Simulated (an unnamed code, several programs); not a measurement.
LiF, CsCl type, relaxed with r2SCAN in the unnamed code (plane waves, PAW): space group Pm-3m (No. 221), cubic; a = 2.516 Å in the conventional setting, 7.97 Å³ an atom. Li has 8 F at 2.18 Å; F has 8 Li at 2.18 Å. The cell was then scaled with its shape and fractional coordinates held. No spin polarisation. The prototype was imposed, so other structures may be more stable.

```tsv
V (Å³/atom)	E (meV/atom)
7.488	7.80
7.727	1.87
7.966	0.00
8.444	6.15
```

Question: Pass a cubic E = c₀ + c₁u + c₂u² + c₃u³, with u = V − 7.906 Å³, through these points.

Answer: c₀ = 0.12, c₁ = -3.868, c₂ = 31.785, c₃ = -6.9892 (meV and Å³).

Question: Where is the minimum, and what bulk modulus follows?

Answer: dE/du = 0 at u = +0.062, so V₀ = 7.97 Å³. B = V₀ d²E/dV² = 7.97 × (2c₂ + 6c₃u) = 7.97 × 60.966 = 486 meV/Å³, and 1 meV/Å³ is 0.16022 GPa: 78 GPa. A third-order Birch-Murnaghan fit to all five points gives 7.97 Å³ and 77 GPa.

Question: Predict the energy and the pressure at the withheld volume, 8.205 Å³.

Answer: With u = +0.299: E ≈ 1.62 meV and P = −dE/dV ≈ -2.13 GPa. The run gives 1.60 meV and, from its stress, -2.12 GPa.

Run times: 5 of the runs behind this (r2SCAN single point; inputs of 2 atoms) took 0.75 to 0.8 s of wall time each (median 0.79 s), on 2 threads of Arm Neoverse V1. The hosts were shared with other jobs. The unnamed code was a development build.
